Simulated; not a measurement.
Computed with DFT PBE, scalar-relativistic, plane waves, PAW. All cells share a 420 eV cutoff and Γ-centred k meshes spaced at most about 0.3 Å⁻¹ (about 0.25 or finer for metals, 2π included). No spin polarisation.

These are static total energies at zero pressure.

Question: Order these relaxed structures of Bi3S by energy, lowest first, with the energy over the lowest of them.
A. Space group P4/mmm (No. 123), tetragonal, a = 3.713 Å, c = 7.967 Å. Bi on a site of symmetry 4mm has 4 S at 3.14 Å, 5 Bi at 3.45–3.46 Å and 4 Bi at 3.71 Å; Bi on a site of symmetry 4/mmm is surrounded by 8 Bi at 3.46 Å, 4 Bi at 3.71 Å and 2 S at 3.98 Å; S is surrounded by 8 Bi at 3.14 Å, 4 S at 3.71 Å and 2 Bi at 3.98 Å.
B. Space group Fm-3m (No. 225), cubic, a = 7.605 Å. Bi on a site of symmetry m-3m has 8 Bi at 3.29 Å and 6 S at 3.80 Å; Bi on a site of symmetry -43m is surrounded by 4 Bi at 3.29 Å, 4 S at 3.29 Å and 6 Bi at 3.80 Å; S has 8 Bi at 3.29 Å and 6 Bi at 3.80 Å.

Answer: A (0 meV/atom), B (37 meV/atom). Forms: A P4/mmm; B BiF3 (D0_3) type, Fm-3m. Counting Bi atoms around S (those within 1.25 times the shortest such distance or 1.15 times the sum of covalent radii, 1.27 where that leaves under three; a plus sign parts nearer from farther groups; the shortest distance is added where it exceeds 1.18 times the sum of covalent radii): A has S 8 from 3.1 Å; B has S 8+6 from 3.3 Å. Both come from invented guesses. The lowest form computed isn't among them: it has space group P-6m2 (No. 187), 28.2 Å³/atom and lies 49 meV/atom below the best shown. Even the lowest of the cells shown lies +0.11 eV/atom against the elements.

These runs have no spin–orbit coupling, which can matter for Bi. In P4/mmm, Fm-3m an odd number of electrons in the primitive cell allows no gap without spin; a larger cell or a magnetic state could open one. Cells relaxed within their symmetry can be saddle points. Some types were kept out of the candidates beforehand, so the set may lack a known form.
